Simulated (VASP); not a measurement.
# C: options of its dispersion term

C, P6_3/mmc (no. 194), 4 atoms in the cell. PBE with D2; PAW potentials C (PBE set). VASP 6.6.1.

Wanted: energy within 2 meV/atom; pressure within 0.1 GPa.

POSCAR:
```
C
1.0
    2.4610000000      0.0000000000      0.0000000000
   -1.2305000000      2.1312885187      0.0000000000
    0.0000000000      0.0000000000      6.7080000000
C
4
Direct
    0.0000000000      0.0000000000      0.2500000000
    0.0000000000      0.0000000000      0.7500000000
    0.3333333333      0.6666666667      0.2500000000
    0.6666666667      0.3333333333      0.7500000000
```

## Inputs of the D2 term

| Inputs of the D2 term | Energy less reference (meV/atom) | Pressure (GPa) | SCF iterations | Time (s) |
|---|---|---|---|---|
| default | 0.0 | 0.76 | 13 | 11 |
| VDW_RADIUS = 15 | 0.9 | 0.79 | 13 | 12 |
| VDW_RADIUS = 25 | 0.2 | 0.77 | 13 | 12 |
| VDW_RADIUS = 80 | 0.0 | 0.76 | 13 | 10 |
| VDW_S6 = 0.6 | 24.7 | 1.26 | 13 | 14 |
| VDW_D = 15.0 | -9.9 | 0.63 | 13 | 12 |
| VDW_D = 30.0 | 8.1 | 0.94 | 13 | 12 |
| VDW_C6 = 1.750, VDW_R0 = 1.452 | 0.0 | 0.76 | 13 | 11 |
| VDW_C6 = 2.100, VDW_R0 = 1.452 | -24.7 | 0.26 | 13 | 10 |
| VDW_C6 = 1.400, VDW_R0 = 1.452 | 24.7 | 1.26 | 13 | 11 |

Chosen: default; no other choice that stays within half of the tolerance saves 30 % of the time.

## The input

INCAR:
```
  ALGO = Normal
  EDIFF = 1E-7
  ENCUT = 520
  ISIF = 2
  ISMEAR = 0
  IVDW = 1
  LASPH = T
  LCHARG = F
  LREAL = F
  LWAVE = F
  NELM = 100
  PREC = Accurate
  SIGMA = 0.02
```

KPOINTS:
```
k-points
0
Gamma
  9 9 3
```

Commands:
```
cat potpaw_PBE.64/C/POTCAR > POTCAR
mpirun -np 1 vasp_std > vasp.out
```

Limits: the k mesh, the cutoff and the smearing weren't tested, and some of these options change the model, not its accuracy.

The chosen input took VASP 6.6.1 11 s on 1 core (Intel Xeon Platinum 8259CL @ 2.50GHz (Skylake/Cascade Lake)), a shared host.
